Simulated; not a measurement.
Structure search for MnH4

Method: DFT PBE, scalar-relativistic, plane waves, PAW. All cells share a 420 eV cutoff and Γ-centred k meshes spaced at most about 0.3 Å⁻¹ (about 0.25 or finer for metals, 2π included). Spin is collinear.

The zero of energy is the elements' standard structures at the same level (H₂ as a molecule); no fitted shifts are applied.

All energies are static (0 K, no zero-point motion). Only the structures computed here compete, so a lower one can exist. Weakly bound directions are ill-defined at this level, which has no dispersion term (C2/m, P4/mmm at 7.3 Å³/atom, Cmmm at 7.3 Å³/atom, P-3m1, Cmmm at 8.7 Å³/atom), and this can change margins and order among such cells. With hydrogen, zero-point motion can shift formation energies by some tens of meV/atom. Another magnetic order may lie lower.

Invented guesses were relaxed alike, and ends that match in structure, energy and magnetic state were merged. ΔE counts from the first row. Coordination counts H atoms around Mn (those within 1.25 times the shortest such distance or 1.15 times the sum of covalent radii; a plus sign parts nearer from farther groups). The ends were matched against large subsets of the Crystallography Open Database and the Materials Project, so a missing match doesn't prove that a structure is unreported.

| # | reached from | type and space group | atoms | Å³/atom | coordination | ΔE (meV/atom) | gap on mesh (eV) | moments | in databases |
| --- | --- | --- | --- | --- | --- | --- | --- | --- | --- |
| 1 | AlAu4 type (C2/m) | C2/m (No. 12) | 5 | 9.9 | Mn 6 | 0 | 0.00 | parallel, 1.8 μB | no match |
| 2 | random cell | P4/mmm (No. 123) | 5 | 7.3 | Mn 8 | 150 | 0.00 | parallel, 1.6 μB | no match |
| 3 | random cell | Cmmm (No. 65) | 5 | 7.3 | Mn 4 | 254 | 0.00 | parallel, 1.1 μB | no match |
| 4 | Co4H type (P-3m1) | P-3m1 (No. 164) | 5 | 8.9 | Mn 6 | 325 | 0.00 | parallel, 1.4 μB | no match |
| 5 | NiHg4 type (Im-3m) | Im-3m (No. 229) | 5 | 6.5 | Mn 8 | 342 | 0.00 | parallel, 2.4 μB | no match |
| 6 | random cell | Cmmm (No. 65) | 5 | 8.7 | Mn 4+4 | 495 | 0.00 | parallel, 2.5 μB | no match |
| 7 | random cell | P4/mmm (No. 123) | 5 | 12.1 | Mn 4 | 561 | 0.00 | parallel, 3.1 μB | no match |
| 8 | Ni4N type (Pm-3m) | Pm-3m (No. 221) | 5 | 7.9 | Mn 6 | 593 | 0.00 | opposed, unequal moments (Mn +2.8, H -0.6 μB) | no match |

The lowest: Space group C2/m (No. 12), monoclinic, a = 4.471 Å, b = 2.583 Å, c = 8.614 Å, β = 95.2°. Mn has 6 H at 1.77 Å; around H on its first site lie 3 Mn at 1.77 Å; H on its second site is surrounded by 1 H at 0.75 Å. Its energy over the elements is +0.07 eV/atom. The separate elements lie lower, so it is unstable against them. An observed structure of this formula, if there is one, may be missing.

Space group C2/m (No. 12). a = 4.471 Å, b = 2.583 Å, c = 8.614 Å, α = 90.00°, β = 95.21°, γ = 90.00°
| atom | site | symmetry | x | y | z |
| --- | --- | --- | --- | --- | --- |
| Mn | 2a | 2/m | 0.0000 | 0.0000 | 0.0000 |
| H | 4i | m | 0.6472 | 0.0000 | 0.8897 |
| H | 4i | m | 0.0697 | 0.0000 | 0.5274 |

The second: Space group P4/mmm (No. 123), tetragonal, a = 2.647 Å, c = 5.210 Å. Mn is surrounded by 8 H at 1.70 Å; H is surrounded by 2 Mn at 1.70 Å, 4 H at 1.87 Å and 1 H at 2.12 Å. Counting H atoms around Mn, the first has Mn 6 and the second has Mn 8. The first holds H–H pairs as short as in free H₂ molecules (shortest 0.75 Å); in the second the shortest H–H distance is 1.87 Å. Cells relaxed within their symmetry can be saddle points. Some structure types and database cells were kept out of the candidates from the start, so a known form may be missing.
